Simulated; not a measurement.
An input:

```yaml
crystal:
  lattice:
    - [0.0, 1.7616985212, 1.7616985212]
    - [1.7616985212, 0.0, 1.7616985212]
    - [1.7616985212, 1.7616985212, 0.0]
  atoms:
    - { symbol: Co, position: [0.0, 0.0, 0.0] }
hamiltonian:
  xc: revpbe
  pseudopotentials:
    kind: paw
    paw:
      Co: "pseudopotentials/Co.paw"
basis:
  ecutwfc: 420
  fft_grid_basis: typed
kpoints:
  mp_grid: { grid: [17, 17, 17], shift: [0, 0, 0] }
magnetization:
  spin_polarized: false
scf:
  occupations: { method: fermi_dirac, width: 0.1 }
  lower_state_search: "off"
output:
  stress: true
  write_density: true
  write_potential: true
  elf: true
  volumetric_format: npy
```

Output

```
Engine: dft, x86_64-unknown-linux-gnu
Pseudopotentials: kind: paw
Pseudopotential: Co, paw, valence charge 17, recommended cutoff 420 eV (normal) 
Functional definition: revPBE
  parameter kappa = 1.245
  parameter beta = 0.06672455060314922
  exchange = pbe_x(kappa = kappa, mu = beta*pi^2/3)
  correlation = pbe_c(beta = beta)
Crystal: 1 atoms, lattice volume = 10.935 Å³
Basis set: ecut = 420 eV, 181 PW (Γ)
Bands: 13, of which v1, the nominal top of the filled ones, is band 9 counted from 1 (8 counted from 0)
Symmetry: 48 space group operations
Space group: Fm-3m (ITA 225), of the structure as read, at distance tolerance 2.2e-5 Å
k-points: 165 of 4913
Non-local potential: Co, projectors of the file, l = 0: 3, l = 1: 2, l = 2: 3, l = 3: 1
PAW form: soft (Blöchl's): semilocal exchange-correlation on the pseudo side does not see the compensation charge
PAW frozen core: Co, regenerated for the run's functional, and the local potential with it (the file was generated under x = pbe(κ = 0.804, μ = 0.2195149727645171), c = pbe(β = 0.06672455060314922))
PAW one-centre angular grid: Co, 590 points (default); XC on 64 Gauss nodes
Initial density: superposition of atomic densities (neutral atoms: chi_scale 0, normalization atom), corrected by the library's trained network
Initial wavefunctions: pseudopotential atomic-orbital guess
Functional: x = revpbe(κ = 1.245, μ = 0.2195149727645171), c = pbe(β = 0.06672455060314922)
SCF iter   1: F=—  HF=-5129.434897 eV  |F-HF|=—  |Δ(HF+E_count)|=         —  Δρ=5.27e-3  dr2=1.20e-3  ethr=1.77e-3  ⟨swp⟩=5.1  Hψ=10669  notcnv=0
SCF iter   2: F=—  HF=-5129.434922 eV  |F-HF|=—  |Δ(HF+E_count)|=   2.50e-5  Δρ=1.33e-3  dr2=3.51e-5  ethr=7.08e-6  ⟨swp⟩=2.4  Hψ=4831  notcnv=0
SCF iter   3: F=—  HF=-5129.434953 eV  |F-HF|=—  |Δ(HF+E_count)|=   3.12e-5  Δρ=4.45e-4  dr2=3.98e-6  ethr=2.07e-7  ⟨swp⟩=2.1  Hψ=2627  notcnv=0
iter 4 did not close the SCF: its close was put off for the readings that it lacked (scf_convergence_deferred on its scf_iter line)
SCF iter   4: F=-5129.434958 eV  HF=-5129.434958 eV  |F-HF|=3.30e-9  |Δ(HF+E_count)|=   4.55e-6  Δρ=2.51e-5  dr2=2.46e-8  ethr=2.34e-8  ⟨swp⟩=2.4  Hψ=3182  notcnv=0
iter 5 did not close the SCF: its close was put off for the readings that it lacked (scf_convergence_deferred on its scf_iter line)
SCF iter   5: F=-5129.434958 eV  HF=-5129.434958 eV  |F-HF|=8.55e-11  |Δ(HF+E_count)|=   1.13e-8  Δρ=2.37e-6  dr2=1.60e-10  ethr=1.45e-10  ⟨swp⟩=2.3  Hψ=3455  notcnv=0
SCF iter   6: F=-5129.434958 eV  HF=-5129.434958 eV  |F-HF|=2.73e-12  |Δ(HF+E_count)|=  1.04e-10  Δρ=8.00e-8  dr2=1.13e-13  ethr=1.00e-12  ⟨swp⟩=3.8  Hψ=10154  notcnv=0
SCF 1 converged in 6 iterations: F = -5129.434958 eV  dr2 = 1.13e-13
SCF converged after 6 iterations
Free energy (F): -5129.434958 eV
Harris-Foulkes:  -5129.434958 eV  (|F-HF|=2.73e-12)
Internal energy: -5129.352578 eV  (E = F + TS)
E sigma→0 (E₀):  -5129.393768 eV
Entropy (-TS):   -0.082380 eV (-82.380 meV/atom)
Fermi energy:    18.461895 eV
--- Per-component energies (eV) ---
  E_band       = -246.252967
  E_kinetic    = 453.655469
  E_local      = -2841.732991  (includes V_loc(G=0)·N_el)
  E_nonlocal   = 452.338590
  E_hartree    = 1190.705176
  E_xc         = -159.112659
  E_vxc        = -205.106905  (∫ρ·V_xc dr)
  E_paw        = -1517.574384  (= ΣΔE_a)
  E_vpaw       = -486.817616  (= ΣTr[D̂ρ^β])
  E_aug_tail   = 0.000123  (compensation charges beyond the density's cutoff)
  E_ewald      = -2707.598949
  E_core_change = -0.032954  (= ΣΔE_core)
  E_smearing   = -0.082380  (= −TS)
  E_closure    = 0.000000  (closes the sum)
  Σ components = -5129.434958   (vs F -5129.434958, Δ=0.00e0)
--- Stress (GPa, compression-positive) ---
       -8.438159      -0.000000      -0.000000
       -0.000000      -8.438159      -0.000000
        0.000000       0.000000      -8.438159
  P = ⅓ Tr σ = -8.4382 GPa (-84.382 kbar)
--- Band table (eV; the first three rows and the last of 165) ---
  k-point 0: bands = ["-76.6545", "-39.6860", "-39.6860", "-39.6860", "9.6208", "16.6946", "16.6946", "16.6946", "17.9407", "17.9407", "41.2318", "45.7318", "45.7318"]
  k-point 1: bands = ["-76.6528", "-39.6971", "-39.6875", "-39.6875", "9.7582", "16.6510", "16.7295", "16.7295", "17.9249", "17.9249", "40.9644", "44.1107", "45.4859"]
  k-point 2: bands = ["-76.6477", "-39.7287", "-39.6919", "-39.6919", "10.1631", "16.5338", "16.8182", "16.8182", "17.8934", "17.8934", "39.4619", "42.6464", "44.9900"]
  k-point 164: bands = ["-76.5834", "-39.9081", "-39.8882", "-39.8050", "14.9664", "15.7389", "16.0099", "17.8491", "18.9730", "25.8279", "27.2362", "29.3038", "30.5679"]
```

Timing: the revPBE equation of state behind this took 1.4 s of wall time on 2 threads of Intel Xeon Platinum 8488C (Sapphire Rapids). The host was shared with other jobs. The program was a development build.
